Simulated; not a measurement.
# A plane-wave run on AlRh

input.yaml

```yaml
crystal:
  lattice:
    - [3.069773, 0.0, 0.0]
    - [0.0, 3.069773, 0.0]
    - [0.0, 0.0, 3.069773]
  atoms:
    - { symbol: Rh, position: [0.5, 0.5, 0.5] }
    - { symbol: Al, position: [0.0, 0.0, 0.0] }
  symmetry: { tolerance: 0.0003 }
kpoints:
  mp_grid: { grid: [11, 11, 11], shift: [0, 0, 0] }
  band_path:
    path:
      - [0.0, 0.0, 0.0]
      - [0.0, 0.5, 0.0]
      - [0.5, 0.5, 0.0]
      - [0.0, 0.0, 0.0]
      - [0.5, 0.5, 0.5]
      - [0.0, 0.5, 0.0]
      - [0.5, 0.5, 0.5]
      - [0.5, 0.5, 0.0]
    npoints: 8
magnetization:
  spin_polarized: false
scf:
  occupations: { method: fermi_dirac, width: 0.0571 }
  lower_state_search: "off"
  max_iter: 200
hamiltonian:
  pseudopotentials: { kind: paw }
  xc: pbe
basis:
  ecutwfc: 420
  fft_grid_basis: typed
output:
  forces: true
  stress: true
  eigenvalues: true
  bader: true
  populations: true
  elf: true
  write_potential: true
  volumetric_format: npy
  dos:
    e_range: [-12, 8]
    de: 0.05
    projected: { site_lists: { Al: [Al], Rh: [Rh] } }
checkpoint:
  read: saved_state
```

The saved state is an earlier solution for the same cell, perhaps on another mesh. 

Excerpt of what it printed:

```
Pseudopotentials: kind: paw
Pseudopotential: Rh, paw, valence charge 17, recommended cutoff 420 eV (normal), Rh.paw
Pseudopotential: Al, paw, valence charge 3, recommended cutoff 420 eV (normal), Al.paw
Functional definition: PBE
  exchange = pbe_x(kappa = kappa, mu = beta*pi^2/3)
  correlation = pbe_c(beta = beta)
Crystal: 2 atoms, lattice volume = 28.928 Å³
Basis set: ecut = 420 eV, 587 PW (Γ), exchange–correlation on 48×48×48 points (8 copies of the dense FFT grid, shifted against one another)
Bands: 14, of which v1, the nominal top of the filled ones, is band 10 counted from 1 (9 counted from 0)
Symmetry: 48 space group operations
Space group: Pm-3m (ITA 221), of the structure as read, at distance tolerance 9.2e-4 Å
k-points: 56 of 1331
Initial density: read from a saved state, or passed on in memory by an earlier SCF of this step, an earlier step, the calling program or the single point that the run made first
Functional: x = pbe(κ = 0.804, μ = 0.2195), c = pbe(β = 0.0667)
SCF iter   1: F=—  Δρ=1.50e-3  dr2=1.99e-4
SCF iter   2: F=—  Δρ=7.06e-4  dr2=3.98e-5
SCF iter   3: F=—  Δρ=1.21e-4  dr2=2.21e-6
SCF iter   4: F=-6942.4756 eV  Δρ=1.11e-5  dr2=1.09e-8
SCF iter   5: F=-6942.4756 eV  Δρ=8.41e-7  dr2=1.12e-10
SCF iter   6: F=-6942.4756 eV  Δρ=8.09e-8  dr2=1.42e-12
Free energy (F): -6942.4756 eV
Harris-Foulkes:  -6942.4756 eV  (|F-HF|=2.73e-12)
Internal energy: -6942.4684 eV  (E = F + TS)
E sigma→0 (E₀):  -6942.4720 eV
Entropy (-TS):   -0.0072 eV (-3.585 meV/atom)
Fermi energy:    15.2882 eV
--- Stress (GPa, compression-positive) ---
      -11.2530       0.0000       0.0000
        0.0000     -11.2530       0.0000
        0.0000       0.0000     -11.2530
  P = ⅓ Tr σ = -11.2530 GPa (-112.530 kbar)
--- Löwdin populations: 2 sites ---
  site symbol       q [e]
     0     Rh     16.9132
     1     Al      2.9729
  spilling = 0.0057 (of n_electrons = 20.0000)
--- Bader charges: 2 sites ---
  site symbol  charge [e]  shift [e]
     0     Rh     -1.7841     0.0003
     1     Al      1.7841     0.0003
```

Origin: a known structure type with other elements, at an estimated volume, so it need not be a known compound.

Time and hardware: the run behind this (2 atoms in its input) needed 11 s on one thread (processor not recorded). The program was a development build.
